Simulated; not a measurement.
# KTbTe2 (R-3m): single point with PBE

Aim: the single point of KTbTe2 with PBE.

Program: an electronic-structure code. These are calculated values, not measurements. Logs are shortened: lines on timing, memory, paths and dates and some standing lists are left out, and cuts for length are marked.

## 1. The structure

Symmetry: R-3m, No. 166, trigonal system. Conventional cell: a = 4.550 Å, b = 4.550 Å, c = 24.777 Å, α = 90.00°, β = 90.00°, γ = 120.00°. Around K (site symmetry -3m) lie 6 Te at 3.61 Å. Tb (site symmetry -3m) has 6 Te at 3.10 Å as nearest neighbours. Around Te (site symmetry 3m) lie 3 Tb at 3.10 Å.

The cell comes from a database or a generator and needn't be the stable form of this composition.

## 2. Single point, PBE, collinear spin, ferromagnetic start

File input.yaml:

```yaml
crystal:
  lattice:
    - [2.27493325, 1.31343333, 8.25887582]
    - [-2.27493325, 1.31343333, 8.25887582]
    - [0.0, -2.62686665, 8.25887582]
  atoms:
    - { symbol: K, position: [0.5, 0.5, 0.5] }
    - { symbol: Tb, position: [0.0, 0.0, 0.0], spin: 7.5 }
    - { symbol: Te, position: [0.2667, 0.2667, 0.2667] }
    - { symbol: Te, position: [0.7333, 0.7333, 0.7333] }
hamiltonian:
  xc: pbe
  pseudopotentials: { kind: paw }
magnetization:
  spin_polarized: true
kpoints:
  mp_grid: { grid: [7, 7, 7] }
scf:
  occupations: { method: fermi_dirac, width: 0.05 }
output:
  forces: true
  stress: true
  eigenvalues: true
  write_density: true
  write_potential: true
  elf: true
  volumetric_format: npy
```

Potentials or basis: built-in PAW.

Started as:

```sh
dft run input.yaml --threads 2 --pin off --max-ram 5120MiB --backend cpu --events-out ev --progress --plain --runs-dir out
```

What it wrote:

```text
Warning: where an SCF of this run starts from atoms to list the orders of its open shells, Tb (site 1, from 0) starts with 5.55 μB on its 4f shell and 0.55 μB on its 5d shell, in the place of the 7.50 μB that the deck gives it: its open shells can hold no more by Hund's first rule. To start from spheres of the given moment, type scf.initial_density.shell_occupations: []
Warning: RAYON_NUM_THREADS=2 ignored (pool sized by the plan → 2); use --threads N
basis.fft_grid_basis auto: the FFT boxes are laid along the combinations [[1, -1, 0], [0, 1, 0], [0, -1, 1]] of the cell's own vectors, 4.550, 8.667 and 4.550 Å long. The dense box has 32×60×32 points. Along the cell's own vectors, as sized, it would have 60×60×60, 3.52 times as many. Of the 12 symmetry operations that the crystal satisfies within crystal.symmetry.tolerance (time reversal apart; of a slab, those that keep its plane) the dense box along the cell's own vectors carries 12, and the one as laid loses 8 of those. basis.fft_grid_basis: typed keeps the cell's own vectors: state it where this run's energies or levels are differenced outside the engine with another run's, or held beside a run that keeps those vectors. Those combinations have planes normal to reciprocal vector 3, as the cell's own vectors have. Each planar average written beside output.write_density, output.write_potential has a row for each plane of the box: 32. The volumetric files lie along those combinations, not along the cell's own vectors: a cube or XSF file states them, and fields.json those of NumPy files.
Engine: dft, x86_64-unknown-linux-gnu
Pseudopotentials: kind: paw
Pseudopotential: K, paw, valence charge 9, recommended cutoff 420 eV (normal), K.paw
Pseudopotential: Tb, paw, valence charge 19, recommended cutoff 420 eV (normal), Tb.paw
Pseudopotential: Te, paw, valence charge 16, recommended cutoff 420 eV (normal), Te.paw
Functional definition: PBE
  parameter kappa = 0.804
  parameter beta = 0.06672455060314922
  exchange = pbe_x(kappa = kappa, mu = beta*pi^2/3)
  correlation = pbe_c(beta = beta)
Crystal: 4 atoms, lattice volume = 148.064 Å³
Basis set: ecut = 420 eV, 2883 PW (Γ), FFT grids on a1−a2, a2, −a2+a3, exchange–correlation on 64×120×64 points (8 copies of the dense FFT grid, shifted against one another)
Bands: 41, of which v1, the nominal top of the filled ones, is band 30 counted from 1 (29 counted from 0)
Symmetry: 12 space group operations
Space group: R-3m (ITA 166), of the structure as read, at distance tolerance 5.3e-5 Å
Magnetic group: BNS 166.97 (UNI 1327), of the structure as read, at distance tolerance 5.3e-5 Å
k-points: 44 of 343
Non-local potential: K, projectors of the file, l = 0: 3, l = 1: 2, l = 2: 2
Non-local potential: Tb, projectors of the file, l = 0: 3, l = 1: 2, l = 2: 2, l = 3: 3
Non-local potential: Te, projectors of the file, l = 0: 2, l = 1: 2, l = 2: 2, l = 3: 2
PAW form: soft (Blöchl's): semilocal exchange-correlation on the pseudo side does not see the compensation charge
PAW one-centre angular grid: K, 110 points (default); XC on 64 Gauss nodes
PAW one-centre angular grid: Tb, 590 points (default); XC on 64 Gauss nodes
PAW one-centre angular grid: Te, 590 points (default); XC on 64 Gauss nodes
Initial density: superposition of atomic densities (chi_scale 0.1, normalization cell, long waves kept (reshape's long-wave potential 0.15 eV rms))
Starting moments: Σ|m| = 7.5 μB on 1 of 4 sites
Initial wavefunctions: pseudopotential atomic-orbital guess
Functional: x = pbe(κ = 0.804, μ = 0.2195149727645171), c = pbe(β = 0.06672455060314922)
SCF iter   1: F=—  HF=-25447.399325 eV  |F-HF|=—  |Δ(HF+E_count)|=         —  Δρ=1.62e-2 (↑1.62e-2 ↓1.54e-2)  dr2=1.93e0  dr2_m=1.25e-1  M=5.920 μB ∫|m|=5.921 μB  β_m=0.30  ethr=3.10e-3  ⟨swp⟩=9.4  Hψ=18049  notcnv=0
Mixer restart at iter 1: flushing history
preconditioner: auto → Resta (q_TF=auto, 2.347 Å⁻¹)  ε∞=4.3  [insulator: Δε(μ)=0.828 eV  Ē_g=9.167 eV  σ=0.050 eV  W_gap=0.69  n_scr=30 (ndim 8)  ℏωp=16.7 eV  f_vac=0.034  D(μ)=16.17/eV (n_scr^D=226)  ε∞_Penn≈4.3]
spin=Collinear: Resta preconditioning applied to the charge; magnetization (m = ρ↑ − ρ↓) channel mixes plain (no charge-response kernel on spin).
SCF iter   2: F=—  HF=-25447.130905 eV  |F-HF|=—  |Δ(HF+E_count)|=   2.68e-1  Δρ=1.25e-2 (↑1.10e-2 ↓1.25e-2)  dr2=8.78e-1  dr2_m=8.41e-2  M=5.947 μB ∫|m|=5.948 μB  β_m=0.65  ethr=3.10e-3  ⟨swp⟩=2.6  Hψ=4858  notcnv=0  defer=184
SCF iter   3: F=—  HF=-25446.843279 eV  |F-HF|=—  |Δ(HF+E_count)|=   2.88e-1  Δρ=4.12e-3 (↑4.12e-3 ↓3.20e-3)  dr2=3.15e-2  dr2_m=1.21e-2  M=5.993 μB ∫|m|=5.994 μB  β_m=0.73  ethr=1.46e-3  ⟨swp⟩=4.4  Hψ=6945  notcnv=0  defer=182
SCF iter   4: F=—  HF=-25446.915703 eV  |F-HF|=—  |Δ(HF+E_count)|=   7.24e-2  Δρ=4.76e-3 (↑1.63e-3 ↓4.76e-3)  dr2=6.05e-2  dr2_m=3.69e-3  M=6.000 μB ∫|m|=6.001 μB  β_m=0.67  ethr=5.24e-5  ⟨swp⟩=2.9  Hψ=7722  notcnv=1  defer=196
SCF iter   5: F=—  HF=-25446.834742 eV  |F-HF|=—  |Δ(HF+E_count)|=   8.10e-2  Δρ=7.56e-4 (↑4.78e-4 ↓7.56e-4)  dr2=1.51e-3  dr2_m=2.66e-4  M=6.000 μB ∫|m|=6.001 μB  β_m=0.83  ethr=5.24e-5  ⟨swp⟩=3.4  Hψ=7622  notcnv=0  defer=197
SCF iter   6: F=—  HF=-25446.833305 eV  |F-HF|=—  |Δ(HF+E_count)|=         —  Δρ=9.82e-3 (↑1.98e-4 ↓9.82e-3)  dr2=2.26e-2  dr2_m=3.27e-2  M=5.997 μB ∫|m|=5.998 μB  β_m=0.83  ethr=2.51e-6  ⟨swp⟩=2.1  Hψ=6880  notcnv=0  defer=190
Mixer restart at iter 6: flushing history
iteration 6: the lowest order of the open f orbitals that was found in this iteration's bands is taken; the next order that was found lies 81 meV over it there
SCF iter   7: F=—  HF=-25447.008986 eV  |F-HF|=—  |Δ(HF+E_count)|=         —  Δρ=2.03e-3 (↑2.25e-4 ↓2.03e-3)  dr2=1.17e-3  dr2_m=1.42e-3  M=5.999 μB ∫|m|=6.000 μB  β_m=0.83  ethr=2.51e-6  ⟨swp⟩=3.8  Hψ=8427  notcnv=0  defer=200
Mixer restart at iter 7: flushing history
SCF iter   8: F=—  HF=-25447.017910 eV  |F-HF|=—  |Δ(HF+E_count)|=         —  Δρ=6.99e-4 (↑1.76e-4 ↓6.99e-4)  dr2=4.37e-4  dr2_m=1.51e-4  M=5.997 μB ∫|m|=5.998 μB  β_m=0.83  ethr=1.94e-6  ⟨swp⟩=2.0  Hψ=6680  notcnv=0  defer=199
Mixer restart at iter 8: flushing history
SCF iter   9: F=—  HF=-25447.018783 eV  |F-HF|=—  |Δ(HF+E_count)|=   8.73e-4  Δρ=3.41e-4 (↑2.99e-4 ↓3.41e-4)  dr2=4.24e-4  dr2_m=2.05e-5  M=5.997 μB ∫|m|=5.999 μB  β_m=0.81  ethr=7.29e-7  ⟨swp⟩=2.3  Hψ=6832  notcnv=0  defer=189
SCF iter  10: F=—  HF=-25447.018751 eV  |F-HF|=—  |Δ(HF+E_count)|=   3.19e-5  Δρ=2.89e-4 (↑2.17e-4 ↓2.89e-4)  dr2=3.57e-4  dr2_m=4.57e-6  M=5.996 μB ∫|m|=5.998 μB  β_m=0.67  ethr=7.07e-7  ⟨swp⟩=2.0  Hψ=6723  notcnv=0  defer=191
SCF iter  11: F=—  HF=-25447.018620 eV  |F-HF|=—  |Δ(HF+E_count)|=   1.32e-4  Δρ=2.09e-5 (↑1.00e-5 ↓2.09e-5)  dr2=8.62e-7  dr2_m=2.24e-7  M=5.996 μB ∫|m|=5.998 μB  β_m=0.83  ethr=5.95e-7  ⟨swp⟩=2.0  Hψ=6395  notcnv=0  defer=189
SCF iter  12: F=—  HF=-25447.018621 eV  |F-HF|=—  |Δ(HF+E_count)|=   1.27e-6  Δρ=3.56e-6 (↑3.48e-6 ↓3.56e-6)  dr2=6.90e-8  dr2_m=1.46e-9  M=5.996 μB ∫|m|=5.998 μB  β_m=0.83  ethr=1.44e-9  ⟨swp⟩=2.6  Hψ=6835  notcnv=0  defer=189
SCF iter  13: F=—  HF=-25447.018621 eV  |F-HF|=—  |Δ(HF+E_count)|=   6.34e-8  Δρ=1.95e-6 (↑1.12e-6 ↓1.95e-6)  dr2=1.84e-8  dr2_m=1.12e-9  M=5.996 μB ∫|m|=5.998 μB  β_m=0.91  ethr=1.15e-10  ⟨swp⟩=2.0  Hψ=6272  notcnv=0  defer=189
SCF iter  14: F=-25447.018621 eV  HF=-25447.018621 eV  |F-HF|=2.88e-8  |Δ(HF+E_count)|=   3.13e-8  Δρ=4.70e-6 (↑6.19e-7 ↓4.70e-6)  dr2=3.81e-8  dr2_m=6.96e-9  M=5.996 μB ∫|m|=5.998 μB  ethr=3.07e-11  ⟨swp⟩=15.8  Hψ=27814  notcnv=0
SCF 1 converged in 14 iterations: F = -25447.018621 eV  dr2 = 3.81e-8
SCF converged after 14 iterations
Magnetization: 5.9964 μB (32.9982 up, 27.0018 down)
Absolute magnetization: 5.9979 μB (∫|ρ↑−ρ↓|, with the PAW one-centre terms)
Spin contamination: 0.0124 ħ² per cell (⟨S²⟩ above its minimum at these occupations)
Per-site moments (μB) at R_I (Å): [(0.0022894696786220055, 1.4897667110835662), (5.843954064394318, 1.2798181893331384), (0.02433825847818831, 1.2798181893331388), (0.02433825847818783, 1.2798181893331384)]
Free energy (F): -25447.018621 eV
Harris-Foulkes:  -25447.018621 eV  (|F-HF|=2.88e-8)
Internal energy: -25447.010054 eV  (E = F + TS)
E sigma→0 (E₀):  -25447.014337 eV
Entropy (-TS):   -0.008567 eV (-2.142 meV/atom)
Fermi energy:    6.928270 eV
--- Per-component energies (eV) ---
  E_band       = -751.336885
  E_kinetic    = 966.510166
  E_local      = -7620.887240  (includes V_loc(G=0)·N_el)
  E_nonlocal   = 59.249468
  E_hartree    = 3748.598250
  E_xc         = -573.432046
  E_vxc        = -578.779514  (∫ρ·V_xc dr)
  E_paw        = -16824.402474  (= ΣΔE_a)
  E_vpaw       = -1074.637646  (= ΣTr[D̂ρ^β])
  E_aug_tail   = -0.000385  (compensation charges beyond the density's cutoff)
  E_ewald      = -5202.645793
  E_smearing   = -0.008567  (= −TS)
  E_closure    = 0.000000  (closes the sum)
  Σ components = -25447.018621   (vs F -25447.018621, Δ=0.00e0)
--- Forces (eV/Å), atoms counted from 1 ---
  atom   1  K      0.00000000     0.00000000     0.00000000
  atom   2  Tb     0.00000000     0.00000000     0.00000000
  atom   3  Te     0.00000000    -0.00000000    -0.34999482
  atom   4  Te     0.00000000     0.00000000     0.34999482
  max |Σ_I F_I| component: 5.55e-17 eV/Å
--- Stress (GPa, compression-positive) ---
        0.375734       0.000000       0.000000
        0.000000       0.375734       0.000000
        0.000000       0.000000       0.384094
  P = ⅓ Tr σ = 0.3785 GPa (3.785 kbar)
--- Band table (eV; the first three rows and the last of 88) ---
  k-point 0 ↑: bands = ["-39.1842", "-28.7046", "-28.7046", "-28.7042", "-28.7042", "-28.6940", "-28.6940", "-28.6930", "-28.6930", "-28.6921", "-28.6921", "-23.3839", "-15.8096", "-15.7675", "-15.7675", "-6.8848", "-6.8681", "-6.8681", "-3.7097", "-2.9155", "2.6226", "2.6226", "2.6572", "2.7300", "2.7315", "2.7315", "3.6484", "3.7309", "5.1016", "5.1016", "6.4541", "6.8135", "6.8135", "9.1008", "9.1008", "9.2222", "9.4615", "10.9311", "11.0400", "11.0400", "12.3858"]
  k-point 1 ↑: bands = ["-39.1840", "-28.7047", "-28.7045", "-28.7041", "-28.7041", "-28.6940", "-28.6940", "-28.6929", "-28.6929", "-28.6921", "-28.6920", "-23.3831", "-15.8064", "-15.7803", "-15.7701", "-6.8858", "-6.8784", "-6.8716", "-3.5926", "-2.9311", "2.6231", "2.6264", "2.6608", "2.7242", "2.7256", "2.7311", "3.7326", "3.8315", "4.8386", "5.1561", "5.9141", "6.5200", "6.5235", "8.9980", "9.4347", "9.4837", "10.1932", "10.5671", "11.0257", "11.8105", "12.4727"]
  k-point 2 ↑: bands = ["-39.1835", "-28.7047", "-28.7044", "-28.7039", "-28.7038", "-28.6940", "-28.6938", "-28.6927", "-28.6926", "-28.6922", "-28.6918", "-23.3813", "-15.8096", "-15.7983", "-15.7759", "-6.9244", "-6.8796", "-6.8640", "-3.3182", "-2.9575", "2.6309", "2.6352", "2.6666", "2.7125", "2.7172", "2.7303", "3.7371", "4.0966", "4.5249", "4.8833", "5.2588", "6.0770", "6.2329", "8.7260", "9.9781", "10.0141", "10.4831", "11.1660", "11.2418", "11.5134", "12.3536"]
  k-point 43 ↓: bands = ["-36.6022", "-28.7011", "-28.7009", "-28.7006", "-28.7005", "-28.6900", "-28.6899", "-28.6897", "-28.6896", "-28.6889", "-28.6888", "-23.3823", "-13.9707", "-13.9280", "-13.9135", "-6.8845", "-6.8803", "-6.8705", "-3.4726", "-2.9520", "4.2569", "4.7395", "5.3365", "5.8499", "5.8981", "6.2147", "6.6943", "7.3216", "7.3495", "7.4528", "7.6330", "7.6379", "7.6632", "9.3078", "9.9651", "10.2375", "10.5517", "11.2983", "11.7105", "12.0125", "12.3149"]
```

It took 45 s on 2 threads of Intel Xeon at 2.70GHz, shared host; peak memory 0.67 GiB.

What came out:

```
Free energy     : -25447.0186 eV
Pressure        : 0.4 GPa
Net moment      : 6.00 μB per cell
Absolute moment : 6.00 μB per cell
Site moments    : K +0.00; Tb +5.84; Te +0.02 μB
```

Caveat: the magnetic or orbital state may not be the lowest; spin-orbit coupling is left out, which moves the levels of the heavy elements; without U or exact exchange the f levels are misplaced, which can close gaps and shift moments and volumes.
